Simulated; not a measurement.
Computed with DFT PBE, scalar-relativistic, plane waves, PAW. All cells share a 420 eV cutoff and Γ-centred k meshes spaced at most about 0.3 Å⁻¹ (about 0.25 or finer for metals, 2π included). No spin polarisation.

Each guess is relaxed in cell and atoms at zero pressure, on a coarse mesh first where it starts far from rest and then on a converged one. The steps can't lower the symmetry of the start, but it can rise. Energies are static (0 K, no zero-point motion).

Two unrelaxed guesses for GeF5:

Guess 1.

```cif
data_structure
_symmetry_space_group_name_H-M 'R-3m:H'
_symmetry_Int_Tables_number 166
_cell_length_a 5.3577
_cell_length_b 5.3577
_cell_length_c 9.1111
_cell_angle_alpha 90.000
_cell_angle_beta 90.000
_cell_angle_gamma 120.000
_cell_volume 226.49
loop_
_atom_site_label
_atom_site_type_symbol
_atom_site_symmetry_multiplicity
_atom_site_Wyckoff_symbol
_atom_site_fract_x
_atom_site_fract_y
_atom_site_fract_z
_atom_site_occupancy
Ge1 Ge 3 a 0.00000 0.00000 0.00000 1
F1 F 9 d 0.16667 0.33333 0.83333 1
F2 F 6 c 0.33333 0.66667 0.87525 1
```

Guess 2.

```cif
data_structure
_symmetry_space_group_name_H-M 'P-6m2'
_symmetry_Int_Tables_number 187
_cell_length_a 2.8070
_cell_length_b 2.8070
_cell_length_c 14.1848
_cell_angle_alpha 90.000
_cell_angle_beta 90.000
_cell_angle_gamma 120.000
_cell_volume 96.79
loop_
_atom_site_label
_atom_site_type_symbol
_atom_site_symmetry_multiplicity
_atom_site_Wyckoff_symbol
_atom_site_fract_x
_atom_site_fract_y
_atom_site_fract_z
_atom_site_occupancy
Ge1 Ge 1 a 0.00000 0.00000 0.00000 1
F1 F 2 i 0.66667 0.33333 0.83495 1
F2 F 2 g 0.00000 0.00000 0.66732 1
F3 F 1 f 0.66667 0.33333 0.50000 1
```

**Question.** Which guess leads to the lower structure, and by how much?

**Answer.** Guess 1 ends lower, by 0.92 eV/atom. Guess 1: R-3m at 12.6 Å³/atom → R-3m at 11.7 Å³/atom; Guess 2: P-6m2 at 16.1 Å³/atom → P-6m2 at 14.7 Å³/atom. Counting F atoms around Ge (those within 1.25 times the shortest such distance or 1.15 times the sum of covalent radii, 1.27 where that leaves under three; the shortest distance is added where it exceeds 1.18 times the sum of covalent radii), the end of guess 1 has Ge 6 and the end of guess 2 has Ge 6 from 2.3 Å. The end of guess 1 holds F–F pairs (shortest 1.42 Å); in the end of guess 2 the shortest F–F distance is 2.23 Å. End of guess 1. Conventional cell: a = 5.579 Å, c = 7.804 Å. Ge has 6 F at 2.07 Å; around F on a site of symmetry 2/m lie 2 Ge at 2.07 Å; around F on a site of symmetry 3m lies 1 F at 1.42 Å. End of guess 2. Conventional cell: a = 3.333 Å, c = 9.165 Å. Ge has 6 F at 2.27 Å; F on a site of symmetry 3m has 3 Ge at 2.27 Å and 1 F at 2.40 Å; F on a second site of symmetry 3m has 4 F at 2.23–2.26 Å (long against covalent radii, as for large ions); 1 more site not described.

Ends held by symmetry can be saddle points. Weakly bound directions are ill-defined at this level, which has no dispersion term (P-6m2), and this can change margins and order among such cells. In R-3m, P-6m2 an odd number of electrons in the primitive cell allows no gap without spin; a larger cell or a magnetic state could open one. A magnetic state wasn't ruled out in cells without spin, among them R-3m, P-6m2.
